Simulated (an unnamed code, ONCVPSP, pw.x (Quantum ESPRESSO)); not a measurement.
# Equation-of-state test of one ONCV potential (H (Z = 1))

- Element: H
- Generator: ONCVPSP 4.0.1.1 (patched build)
- Type: optimised norm-conserving Vanderbilt (ONCV)
- Functional: PBE
- Relativity: scalar-relativistic
- Frozen core: none
- Valence charge: 1
- Reference configuration: 1s0.5 (charge +0.5)
- Partial waves: 1s: rc 0.95 bohr, ncon 3, nbas 6, qcut 7.3 1/bohr, 1 projector; p scattering state at 0.31 Ha: rc 1.00 bohr, ncon 3, nbas 8, qcut 7 1/bohr, 3 projectors, debl 0.7 Ha
- Local potential: polynomial inside 0.85 bohr (lpopt 2, dvloc0 0 Ha)
- Core correction: none

Atomic tests: cutoffs needed: 18 Ha and 27 Ha (the cutoffs (Ha) at which the residual kinetic energy of the hardest occupied pseudo-wave falls to 1 and 0.1 mHa per electron); ghost test: no bound ghost flagged; GHOST(+) flagged for p at 112.0 eV.

Crystal test: fcc H in pw.x 7.5, no spin, 18³ k-points, Fermi–Dirac smearing 0.01 Ry, cutoffs 65/260 Ry. The reference is all-electron LAPW (unnamed code) with the same functional, mesh and smearing; V0 and B0 come from Birch–Murnaghan fits to the pressures at five volumes. Errors are pseudo minus all-electron; Δ is the rms difference of the E(V) curves that follow from these fits, minima aligned, over ±6 % about the mean V0. Mesh and smearing are coarse, so the numbers serve the comparison and aren't converged zero-temperature values; the lattice is a test structure that the element need not adopt.

All-electron: a0 = 2.282 Å (V0 = 2.97 Å³/atom), B0 = 107.9 GPa.

**Question.** How far does the potential miss the all-electron equation of state?

**Answer.** mean pressure error (GPa): -0.21; a0 (Å): 2.280; a0 error (%): -0.07; B0 error (%): +0.3; Δ (meV/atom): 0.1.

```json
{"V (Å³/atom)": "2.826", "P all-electron (GPa)": "5.78", "P pseudo (GPa)": "5.55"}
{"V (Å³/atom)": "2.901", "P all-electron (GPa)": "2.63", "P pseudo (GPa)": "2.41"}
{"V (Å³/atom)": "2.975", "P all-electron (GPa)": "-0.20", "P pseudo (GPa)": "-0.41"}
{"V (Å³/atom)": "3.049", "P all-electron (GPa)": "-2.74", "P pseudo (GPa)": "-2.94"}
{"V (Å³/atom)": "3.124", "P all-electron (GPa)": "-5.03", "P pseudo (GPa)": "-5.22"}
```

**Question.** At the middle volume, how do free energy and pressure move when the wave cutoff is lowered (ecutrho kept at four times it)?

**Answer.**

| cutoff (Ry) | shift of F (meV/atom) | shift of P (GPa) |
| --- | --- | --- |
| 29 | +57.8 | -6.66 |
| 39 | +15.3 | -2.90 |
| 52 | +1.4 | -0.52 |

The run at the middle volume (195 k-points, 4 iterations) took about 2.1 s on one core of a shared host (Neoverse-N1, 64 threads, 124 GiB, load 51).
